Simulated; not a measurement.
# ZnSnSb2: the cell at several levels of theory

The task here is to estimate one member of a computed series from the others.

The runs shown are made with an electronic-structure code. PAW datasets, plane waves, zero pressure. Note: simulated data, non-magnetic, for a generated structure that need not be the stable one.

## The system as given

It is tetragonal, P-4m2 (No. 115); conventional cell a = 4.365 Å, c = 6.173 Å, 29.40 Å³ an atom. Zn has 4 Sb at 2.67 Å; Sb has 2 Zn at 2.67 Å and 2 Sn at 2.67 Å; Sn has 4 Sb at 2.67 Å.

The structure in full:

```
Zn Sb Sn
1.0
     4.36491    0.00000    0.00000
     0.00000    4.36491    0.00000
     0.00000    0.00000    6.17291
Zn Sb Sn
1 2 1
Direct
  0.00000 0.00000 0.00000
  0.00000 0.50000 0.25000
  0.50000 0.00000 0.75000
  0.50000 0.50000 0.50000
```

The first run:

File input.yaml:

```yaml
crystal:
  lattice:
    - [4.364909072, 0.0, 0.0]
    - [0.0, 4.364909072, 0.0]
    - [0.0, 0.0, 6.1729136081]
  atoms:
    - { symbol: Zn, position: [0.0, 0.0, 0.0] }
    - { symbol: Sb, position: [0.0, 0.5, 0.25] }
    - { symbol: Sn, position: [0.5, 0.5, 0.5] }
    - { symbol: Sb, position: [0.5, 0.0, 0.75] }
kpoints:
  mp_grid: { grid: [6, 6, 4] }
hamiltonian:
  xc: pbe
scf:
  occupations: { method: fermi_dirac, width: 0.02 }
relax:
  f_tol: 0.005
  cell: {}
```

On the command line:

```console
dft run input.yaml --threads 2 --pin off --max-ram 2211MiB --backend cpu --events-out ev --progress --plain --runs-dir out
```

Steps of the session up to this table: Relaxing with PBE; r2SCAN: cell and atoms; Relaxing with PBEsol; LDA: cell and atoms; HSE06: cell and atoms.

One table of the session follows, with a row left open; its other results are not shown here.

| level | a (Å) | c (Å) | volume (Å³/atom) |
| --- | --- | --- | --- |
| PBE | 4.545 | 6.334 | 32.710 |
| r2SCAN | 4.488 | 6.271 | 31.569 |
| PBEsol | 4.468 | 6.218 | 31.036 |
| LDA | ? | ? | ? |
| HSE06 | 4.514 | 6.221 | 31.689 |

Q: Estimate the row for LDA from the others.

As computed: a (Å): 4.420; c (Å): 6.163; volume (Å³/atom): 30.104. In the column «a (Å)» it is the lowest.

What this shows: The first relaxation changed the volume by +11.3 % from the start. The volume runs from LDA (least) to PBE (most), a spread of 8.7 %, or 2.8 % in length if all axes shared it alike. The meshes differ: PBE 6×6×4, r2SCAN 6×6×4, PBEsol 6×6×4, LDA 6×6×4, HSE06 4×4×4.

Wall time of the runs with 4 atoms in the input: LDA relaxation, 28 s; PBE relaxation, 33 s; PBEsol relaxation, 36 s; r2SCAN relaxation, 90 s; HSE06 relaxation, 6.9 min. They ran on 2 threads of Arm Neoverse V1. The times give a sense of scale, and aren't a controlled comparison. The hosts were shared, so the times are rough. The program was a development build.
